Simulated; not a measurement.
Level of theory: DFT PBE, scalar-relativistic, plane waves, PAW. All cells share a 420 eV cutoff and Γ-centred k meshes spaced at most about 0.3 Å⁻¹ (about 0.25 or finer for metals, 2π included). No spin polarisation in the final relaxations.

Temperature and zero-point effects are left out. All come from trial cells, and lower structures may exist.

**Question.** These unrelaxed guesses for AlB₂As₃ are each relaxed within their symmetry. Order them by the energy at which they end, lowest first.
1.

```cif
data_structure
_symmetry_space_group_name_H-M 'P-3m1'
_symmetry_Int_Tables_number 164
_cell_length_a 3.6625
_cell_length_b 3.6625
_cell_length_c 9.0350
_cell_angle_alpha 90.000
_cell_angle_beta 90.000
_cell_angle_gamma 120.000
_cell_volume 104.96
loop_
_atom_site_label
_atom_site_type_symbol
_atom_site_symmetry_multiplicity
_atom_site_Wyckoff_symbol
_atom_site_fract_x
_atom_site_fract_y
_atom_site_fract_z
_atom_site_occupancy
Al1 Al 1 a 0.00000 0.00000 0.00000 1
B1 B 2 d 0.33333 0.66667 0.66867 1
As1 As 2 d 0.33333 0.66667 0.16576 1
As2 As 1 b 0.00000 0.00000 0.50000 1
```

2.

```cif
data_structure
_symmetry_space_group_name_H-M 'P6/mmm'
_symmetry_Int_Tables_number 191
_cell_length_a 6.0797
_cell_length_b 6.0797
_cell_length_c 3.1623
_cell_angle_alpha 90.000
_cell_angle_beta 90.000
_cell_angle_gamma 120.000
_cell_volume 101.23
loop_
_atom_site_label
_atom_site_type_symbol
_atom_site_symmetry_multiplicity
_atom_site_Wyckoff_symbol
_atom_site_fract_x
_atom_site_fract_y
_atom_site_fract_z
_atom_site_occupancy
Al1 Al 1 b 0.00000 0.00000 0.50000 1
B1 B 2 d 0.33333 0.66667 0.50000 1
As1 As 3 f 0.50000 0.50000 0.00000 1
```

3.

```cif
data_structure
_symmetry_space_group_name_H-M 'Cmmm'
_symmetry_Int_Tables_number 65
_cell_length_a 5.2425
_cell_length_b 9.4698
_cell_length_c 4.3749
_cell_angle_alpha 90.000
_cell_angle_beta 90.000
_cell_angle_gamma 90.000
_cell_volume 217.19
loop_
_atom_site_label
_atom_site_type_symbol
_atom_site_symmetry_multiplicity
_atom_site_Wyckoff_symbol
_atom_site_fract_x
_atom_site_fract_y
_atom_site_fract_z
_atom_site_occupancy
Al1 Al 2 a 0.00000 0.00000 0.00000 1
B1 B 4 f 0.75000 0.25000 0.50000 1
As1 As 2 c 0.50000 0.00000 0.50000 1
As2 As 4 i 0.00000 0.33212 0.00000 1
```

4.

```cif
data_structure
_symmetry_space_group_name_H-M 'I4/mmm'
_symmetry_Int_Tables_number 139
_cell_length_a 5.7699
_cell_length_b 5.7699
_cell_length_c 6.9492
_cell_angle_alpha 90.000
_cell_angle_beta 90.000
_cell_angle_gamma 90.000
_cell_volume 231.35
loop_
_atom_site_label
_atom_site_type_symbol
_atom_site_symmetry_multiplicity
_atom_site_Wyckoff_symbol
_atom_site_fract_x
_atom_site_fract_y
_atom_site_fract_z
_atom_site_occupancy
Al1 Al 2 a 0.00000 0.00000 0.00000 1
B1 B 4 c 0.00000 0.50000 0.00000 1
As1 As 4 d 0.00000 0.50000 0.25000 1
As2 As 2 b 0.00000 0.00000 0.50000 1
```

**Answer.** 3 (ends in Cmmm, 0 meV/atom), 1 (ends in P-3m1, 37 meV/atom), 4 (ends in I4/mmm, 215 meV/atom), 2 (ends in P6/mmm, 0.42 eV/atom). Even the lowest end lies +0.48 eV/atom against the elements.

Weakly bound directions are ill-defined at this level, which has no dispersion term (Cmmm), and this can change margins and order among such cells. Cells relaxed within their symmetry can be saddle points. Some candidate types were left out of the draw beforehand, so a known form may be missing.

Run times: 4 of the runs behind this (PBE cell relaxation; inputs of 6 atoms) took 38 s to 4.9 min of wall time each, on one thread of Arm Neoverse V1. Launch command: `dft run input.yaml --threads 1 --pin off --max-ram 2560MiB --backend cpu --events-out ev --progress --plain --runs-dir out`. The hosts were shared, and the program was a development build.
